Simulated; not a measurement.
Theory: DFT PBE, scalar-relativistic, plane waves, PAW. All cells share a 420 eV cutoff and Γ-centred k meshes spaced at most about 0.3 Å⁻¹ (about 0.25 or finer for metals, 2π included). Spin is collinear in cells that carry moments; the others ran without spin or lost their moments.

All energies are static (0 K, no zero-point motion).

Two relaxed structures of RuC5:

1. (no moments)

```yaml
crystal:
  lattice:
    - [4.38539, 0.00000, 0.00000]
    - [0.00000, 4.38539, 0.00000]
    - [0.00000, 0.00000, 3.87339]
  atoms:
    - { symbol: Ru, position: [0.00000, 0.00000, 0.50000] }
    - { symbol: C, position: [0.66681, 0.66681, 0.50000] }
    - { symbol: C, position: [0.33319, 0.33319, 0.50000] }
    - { symbol: C, position: [0.33319, 0.66681, 0.50000] }
    - { symbol: C, position: [0.66681, 0.33319, 0.50000] }
    - { symbol: C, position: [0.00000, 0.00000, 0.00000] }
```

2. (parallel moments up to 0.3 μB)

```yaml
crystal:
  lattice:
    - [4.79934, 0.00000, 0.00000]
    - [-2.39967, 4.15635, 0.00000]
    - [0.00000, 0.00000, 2.81728]
  atoms:
    - { symbol: Ru, position: [0.00000, 0.00000, 0.00000] }
    - { symbol: C, position: [0.50000, 0.00000, 0.00000] }
    - { symbol: C, position: [0.00000, 0.50000, 0.00000] }
    - { symbol: C, position: [0.50000, 0.50000, 0.00000] }
    - { symbol: C, position: [0.33333, 0.66667, 0.00000] }
    - { symbol: C, position: [0.66667, 0.33333, 0.00000] }
```

Problem. Which form is favoured at zero pressure, and by what margin per atom?

Solution. Cell 1 is lower, by 7 meV/atom. Cell 1 has space group P4/mmm (No. 123), 12.4 Å³/atom and no gap on its mesh; cell 2 has space group P6/mmm (No. 191), 9.4 Å³/atom and no gap. Counting C atoms around Ru (those within 1.25 times the shortest such distance or 1.15 times the sum of covalent radii; a plus sign parts nearer from farther groups), cell 1 has Ru 6 and cell 2 has Ru 6+6. Cell 1 holds C–C units of three or more atoms (shortest 1.46 Å); cell 2 holds C–C nets (shortest 1.39 Å). Their magnetic states differ too. The lower one is the more open, so pressure narrows the difference. Even the lower one lies +1.50 eV/atom against the reference forms of the elements (uncorrected), so neither is stable at this level. In cell 1, around Ru lie 2 C at 1.94 Å and 4 C at 2.07 Å; around C on a site of symmetry m2m lie 2 C at 1.46 Å, 1 Ru at 2.07 Å and 1 C at 2.07 Å; C on a site of symmetry 4/mmm is surrounded by 2 Ru at 1.94 Å. In cell 2, Ru has 6 C at 2.40 Å, 6 C at 2.77 Å and 2 Ru at 2.82 Å; C on a site of symmetry mmm is surrounded by 2 C at 1.39 Å, 4 C at 2.40 Å and 2 Ru at 2.40 Å; C on a site of symmetry -6m2 has 3 C at 1.39 Å, 5 C at 2.77–2.82 Å and 3 Ru at 2.77 Å. Both come from invented guesses.

The k mesh leaves some 4 meV/atom of noise in the energy of each metallic cell. The magnetic state reached may not be the lowest. Cells relaxed within their symmetry can be saddle points. Some types were kept out of the candidates beforehand, so the set may lack a known form.
